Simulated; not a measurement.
The calculation used an electronic-structure code, DFT PBE, scalar-relativistic, plane waves, PAW. Settings: cutoff 420 eV, Γ-centred meshes spaced at most about 0.3 Å⁻¹, and about 0.25 Å⁻¹ or finer for metals (2π included), Gaussian smearing. Spin is collinear.

Temperature and zero-point effects are left out.

Two forms of MnGe₅ were relaxed alike.

A. (parallel moments up to 1.1 μB)

```
Mn Ge
1.0
    -3.19589    3.19589    5.01030
     3.19589   -3.19589    5.01030
     3.19589    3.19589   -5.01030
Mn Ge
2 10
Direct
  0.75000 0.75000 0.00000
  0.25000 0.25000 0.00000
  0.00472 0.20762 0.50000
  0.99528 0.79238 0.50000
  0.20762 0.70762 0.20290
  0.79238 0.29238 0.79710
  0.49528 0.99528 0.20290
  0.50472 0.00472 0.79710
  0.70762 0.50472 0.50000
  0.29238 0.49528 0.50000
  0.00000 0.00000 0.00000
  0.50000 0.50000 0.00000
```

B. (parallel moments up to 3.4 μB)

```
Mn Ge
1.0
     4.90904    0.00000    0.00000
    -2.45452    4.25135    0.00000
     0.00000    0.00000    5.26040
Mn Ge
1 5
Cartesian
  0.0000 0.0000 0.0000
  0.0000 2.8342 0.0000
  0.0000 2.8342 2.6302
  2.4545 1.4171 2.6302
  2.4545 1.4171 0.0000
  0.0000 0.0000 2.6302
```

Question: Which form is favoured at zero pressure, and by what margin per atom?

Answer: A is lower, by 166 meV/atom. A has space group I4/mcm (No. 140), 17.1 Å³/atom and no gap on its mesh; B has space group P6/mmm (No. 191), 18.3 Å³/atom and no gap. Counting Ge atoms around Mn (those within 1.25 times the shortest such distance or 1.15 times the sum of covalent radii, 1.27 where that leaves under three), A has Mn 10 and B has Mn 8. B holds Ge–Ge chains (shortest 2.63 Å); in A the shortest Ge–Ge distance is 2.69 Å, near bonding range too. The denser one is the lower, and pressure would at first widen the difference. Even the lower one lies +0.13 eV/atom against the reference forms of the elements (uncorrected), so neither is stable at this level. In A, Mn has 2 Ge at 2.51 Å and 8 Ge at 2.66 Å; around Ge on a site of symmetry m lie 2 Mn at 2.66 Å and 7 Ge at 2.69–2.88 Å; around Ge on a site of symmetry 4/m lie 2 Mn at 2.51 Å and 8 Ge at 2.83 Å. In B, around Mn lie 2 Ge at 2.63 Å and 6 Ge at 2.83 Å; Ge on a site of symmetry -6m2 has 2 Ge at 2.63 Å, 3 Mn at 2.83 Å and 3 Ge at 2.83 Å; Ge on a second site of symmetry -6m2 is surrounded by 2 Ge at 2.63 Å and 6 Ge at 2.83 Å; 1 more site not described. Both come from invented guesses.

Another magnetic order may lie lower. Cells relaxed within their symmetry can be saddle points.
